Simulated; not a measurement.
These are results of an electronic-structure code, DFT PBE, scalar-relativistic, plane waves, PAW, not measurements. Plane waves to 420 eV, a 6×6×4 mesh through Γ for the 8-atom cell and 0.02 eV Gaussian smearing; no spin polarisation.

Energies over the elements count from the elements' standard structures at the same level, with no fitted energy shifts.

Question: Find a candidate tetragonal semiconductor made of Mg, Te and Zn, with a gap near 1.3 eV, a formation energy near −0.56 eV/atom and a density near 4.94 g/cm³, in a cell of 8 atoms. Its symmetry should be P-4m2 (No. 115).

Answer: MgZn₃Te₄, space group P-4m2 (No. 115). Mg is surrounded by 4 Te at 2.80 Å; Zn on a site of symmetry 2mm is surrounded by 4 Te at 2.69 Å; around Zn on a site of symmetry -4m2 lie 4 Te at 2.68 Å; Te on its first site has 4 Zn at 2.68–2.69 Å; 1 more site not described.

Space group P-4m2 (No. 115). a = 4.423 Å, b = 4.423 Å, c = 12.564 Å, α = 90.00°, β = 90.00°, γ = 90.00°
| atom | site | symmetry | x | y | z |
| --- | --- | --- | --- | --- | --- |
| Mg | 1b | -4m2 | 0.5000 | 0.5000 | 0.0000 |
| Zn | 2e | 2mm. | 0.0000 | 0.0000 | 0.7424 |
| Zn | 1c | -4m2 | 0.5000 | 0.5000 | 0.5000 |
| Te | 2g | 2mm. | 0.5000 | 0.0000 | 0.3789 |
| Te | 2g | 2mm. | 0.0000 | 0.5000 | 0.1362 |

| Item | Value |
| --- | --- |
| Volume per atom | 30.73 Å³ |
| Density | 4.94 g/cm³ |
| Energy over the elements | −0.561 eV/atom |
| Gap on the 6×6×4 mesh of the 8-atom cell | 1.28 eV |

The cell was found from a structure generator's guess, not taken from experiment. The answer needn't be unique; the calculation gave this one.

These runs have no spin–orbit coupling, which can matter for Te. Kohn–Sham gaps at this level usually fall short of measured ones. The missing spin–orbit coupling can work the other way here. The reference form of Te is held partly by dispersion forces, which this level lacks. A later test with randomly moved atoms came back to the same energy, though modes that don't fit the test's cell weren't probed.

Wall time of the runs with 8 atoms in the input, where recorded: PBE single point, 3.1 s; PBE cell relaxation, 19 s. They ran on 4 threads of Intel Xeon 6975P-C (Granite Rapids). Launch command: `dft run input.yaml --threads 4 --pin off --max-ram 8192MiB --backend cpu --events-out ev --progress --plain --runs-dir out`. Each time covers all that its run computed. The hosts were shared, so the times are rough. The program was a development build.
